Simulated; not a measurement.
**What moves the pressure of Ge?**

```yaml
crystal:
  lattice:
    - [2.71207, 0.00000, 0.00000]
    - [0.00000, 2.71207, 0.00000]
    - [0.00000, 0.00000, 2.71207]
  atoms:
    - { symbol: Ge, position: [0.00000, 0.00000, 0.00000] }
```

The structure comes from a relaxation in the same program, started in the sc type, and has space group Pm-3m. Whether it is a known phase or the ground state wasn't checked.

All numbers below come from DFT, PBE, all-electron LAPW, scalar-relativistic.

Settings: a Γ-centred 13×13×13 k mesh, Fermi–Dirac smearing of 0.05 eV, basis error target 0.25 meV/atom, no spin polarisation.

In this reference run the pressure is 0.0 GPa (positive in compression). Each change below is made alone, on the same k mesh, with fractional coordinates held unless an atom is moved; x, y and z are the Cartesian axes.

Problem. Order the changes by the shift of the pressure, most negative first.
A. volume scaled by 0.98
B. functional lda
C. functional r2scan
D. functional pbesol
E. spin-orbit coupling on
F. volume scaled by 1.02

Solution. B (-5.1 GPa), D (-3.4 GPa), C (-2.6 GPa), F (-1.3 GPa), E (0.0 GPa), A (+1.4 GPa).

Time and hardware: 7 timed runs behind this took 6.8 to 68 s of wall time each (median 7.5 s), on one thread (processor not recorded). Launch command of the longest: `dft run input.yaml --threads 1 --pin off --max-ram 2048MiB --backend cpu --events-out ev --progress --plain --runs-dir out`. The program was a development build.
